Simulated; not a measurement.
## A F vacancy in rocksalt LiF, 63 atoms, charge −1

All numbers come from an electronic-structure code (PAW, plane waves, no spin–orbit coupling) at the single k point (¼, ¼, ¼) without its symmetry partners. The atoms were relaxed with PBEsol in a fixed cell; other functionals are single points on those atoms unless said otherwise. The valence top and gap of the host come from its small cell on a dense mesh, with the band extrema sought between the mesh points, lined up by the mean potential, PBEsol gap 9.05 eV, HSE06 gap 11.54 eV. The charge correction uses an assumed dielectric constant of 9.0.

Cell: a = 8.015 Å, b = 8.015 Å, c = 8.015 Å, α = 90.00°, β = 90.00°, γ = 90.00°.

Nearest atoms after relaxation, from the placed atom (for vacancies from the middle of the vacant sites): Li at 1.93 Å, Li at 1.93 Å, Li at 1.93 Å, Li at 1.93 Å, Li at 1.93 Å, Li at 1.93 Å, F at 2.91 Å, F at 2.91 Å.

Chemical potentials μ are those of reference phases of the elements at zero temperature by the same functional (the usual solids, diamond for C, grey Sn, and the molecules H2, N2, O2, F2, Cl2, Br2 and S8).

| functional | E(defect) − E(host) − Σ nμ + q·E_VBM (eV) | monopole (eV) | alignment (eV) | formation energy at E_F = VBM (eV) | moment (μB) | wall time, shared host |
| --- | --- | --- | --- | --- | --- | --- |
| PBEsol | 14.00 | 0.28 | 0.25 | 14.53 | 0 (no spin) | 15 s on 7 threads of Neoverse-V2 (relaxation) |
| HSE06 | 15.96 | 0.28 | 0.25 | 16.49 | 0 (no spin) | 83 s on 7 threads of Neoverse-V2 |

**Question.** How does the monopole term follow by hand for this cubic cell?

**Answer.** q²·α·e²/(4πε₀)/(2εL) with the Madelung constant α = 2.837 and e²/4πε₀ = 14.40 eV·Å: 1 × 2.837 × 14.40 / (2 × 9.0 × 8.015) = 0.28 eV.

HSE06 one-electron levels near the gap (the ten most localised at most), from the host's valence top, not corrected for the charge's images:

```
level (eV)  spin  filling  atoms sharing it  element of the atom with most weight
      8.27  both     2.00               8.8                                    Li
```

All elements are taken at their own reference at once; growth conditions shift these energies, within the limits that competing phases set.

One k point and a cell of this size can leave errors of several tenths of an eV in such numbers.
